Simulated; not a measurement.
input.yaml:

```yaml
crystal:
  lattice:
    - [0.0, 2.7674913475, 2.7674913475]
    - [2.7674913475, 0.0, 2.7674913475]
    - [2.7674913475, 2.7674913475, 0.0]
  atoms:
    - { symbol: Pd, position: [0.5, 0.5, 0.5] }
    - { symbol: Sb, position: [0.0, 0.0, 0.0] }
basis:
  ecutwfc: 420
  ecutrho_ratio: 4
kpoints:
  mp_grid: { grid: [10, 10, 10] }
hamiltonian:
  xc: pbesol
scf:
  occupations: { method: gaussian, width: 0.05 }
output:
  forces: true
  stress: true
  eigenvalues: true
  write_density: true
  write_potential: true
  elf: true
  volumetric_format: npy
```

Launched as:
```sh
dft run input.yaml --threads 4 --pin off --max-ram 4096MiB --backend cpu --events-out ev --progress --plain --runs-dir out
```

The start was a prototype's sites filled with these elements. The Crystallography Open Database lists the compound in space group P63/mmc, so this is a trial structure.

**Question.** About how long does the run take on 4 threads of Arm Neoverse N1, with other jobs on the host, and how much memory does it need?

**Answer.** About 1.9 s, with a peak of 0.42 GiB.

What the program printed, in part:

```
Pseudopotentials: kind: paw
Pseudopotential: Pd, paw, valence charge 18, recommended cutoff 420 eV (normal), Pd.paw
Pseudopotential: Sb, paw, valence charge 15, recommended cutoff 420 eV (normal), Sb.paw
Crystal: 2 atoms, lattice volume = 42.392 Å³
Basis set: ecut = 420 eV, 869 PW (Γ), exchange–correlation on 54×54×54 points (8 copies of the dense FFT grid, shifted against one another)
Bands: 21, of which v1, the nominal top of the filled ones, is band 17 counted from 1 (16 counted from 0)
Symmetry: 48 space group operations
Space group: Fm-3m (ITA 225), of the structure as read, at distance tolerance 3.5e-5 Å
k-points: 47 of 1000
Initial density: superposition of atomic densities (neutral atoms: chi_scale 0, normalization atom), corrected by the library's trained network
Initial wavefunctions: pseudopotential atomic-orbital guess
Functional: x = pbesol(κ = 0.804, μ = 0.12346), c = pbesol(β = 0.046)
```

SCF trace (energy estimate counted from the last row):
```
iteration   ΔE (eV)  density residual (eV)
        1    -0.006                2.95e-2
        2  -1.5e-04                5.82e-4
        3  -2.3e-05                1.35e-4
        4  -4.0e-06                1.28e-5
        5     0.000                8.25e-7
        6     0.000                4.98e-8
```

```
SCF 1 converged in 6 iterations: F = -13315.196685 eV  dr2 = 4.98e-8
SCF converged after 6 iterations
Free energy (F): -13315.196685 eV
E sigma→0 (E₀):  -13315.195330 eV
Entropy (-TS):   -0.002708 eV (-1.354 meV/atom)
Fermi energy:    13.980417 eV
--- Forces (eV/Å), atoms counted from 1 ---
  atom   1  Pd     0.00000000     0.00000000     0.00000000
  atom   2  Sb     0.00000000     0.00000000     0.00000000
--- Stress (GPa, compression-positive) ---
       -4.126976       0.000000       0.000000
        0.000000      -4.126976       0.000000
        0.000000       0.000000      -4.126976
  P = ⅓ Tr σ = -4.1270 GPa (-41.270 kbar)
```

In short (PBEsol): pressure -4.1 GPa, gap on the mesh zero (metallic).

No spin–orbit coupling, a notable omission for heavy elements. The cell is a metal with an odd number of electrons, and spin polarisation wasn't tried.
